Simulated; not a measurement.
Theory: DFT PBE, scalar-relativistic, plane waves, PAW. Several structures of LuBr5 were relaxed, and the powder pattern of one of them was computed from 10° to 70° in 2θ (λ = 1.5406 Å; lines under 1 % are left out).

Cu Kα1 powder pattern (kinematic, no thermal factors).
2θ (°) (relative intensity): 10.04 (100), 17.44 (73), 26.78 (16), 30.45 (17), 31.91 (47), 33.53 (7), 35.31 (9), 36.80 (4), 38.04 (28), 40.80 (21), 41.00 (6), 44.69 (26), 45.92 (3), 47.30 (24), 51.92 (4), 52.87 (4), 54.12 (3), 54.58 (4), 55.04 (5), 55.19 (1), 55.65 (3), 57.75 (6), 58.34 (2), 61.24 (12), 61.81 (3), 62.24 (3), 63.37 (3), 63.79 (4), 66.28 (3), 66.69 (3), 67.64 (1), 69.93 (3)

**Question.** Which structure gives it?
A.

```
Lu Br
1.0
     5.77188    0.00000    0.00000
    -2.88594    4.99859    0.00000
     0.00000    0.00000    7.80784
Lu Br
1 5
Direct
  0.00000 0.00000 0.39391
  0.66667 0.33333 0.53469
  0.49899 0.50101 0.14803
  0.49899 0.99798 0.14803
  0.00202 0.50101 0.14803
  0.00000 0.00000 0.71388
```

B.

```
Lu Br
1.0
     5.57684    0.00000    0.00000
    -2.78842    4.82969    0.00000
     0.00000    0.00000    7.38869
Lu Br
1 5
Direct
  0.00000 0.00000 0.00000
  0.33333 0.66667 0.00000
  0.66667 0.33333 0.00000
  0.50000 0.00000 0.50000
  0.50000 0.50000 0.50000
  0.00000 0.50000 0.50000
```

C.

```
Lu Br
1.0
    10.16032    0.00000    0.00000
    -5.08016    8.79909    0.00000
     0.00000    0.00000    3.36029
Lu Br
1 5
Direct
  0.00000 0.00000 0.50000
  0.00000 0.78825 0.00000
  0.33333 0.66667 0.50000
  0.78825 0.00000 0.00000
  0.66667 0.33333 0.50000
  0.21175 0.21175 0.00000
```

**Answer.** C. Its strongest line, at 2θ = 10.04°, has d = λ/(2 sin θ) = 8.799 Å and is the (1 0 0) reflection of the conventional P-62m cell with a = 10.160 Å, c = 3.360 Å. The others have their strongest lines at 11.3° (A); 34.3° (B).

The cells needn't be stable.
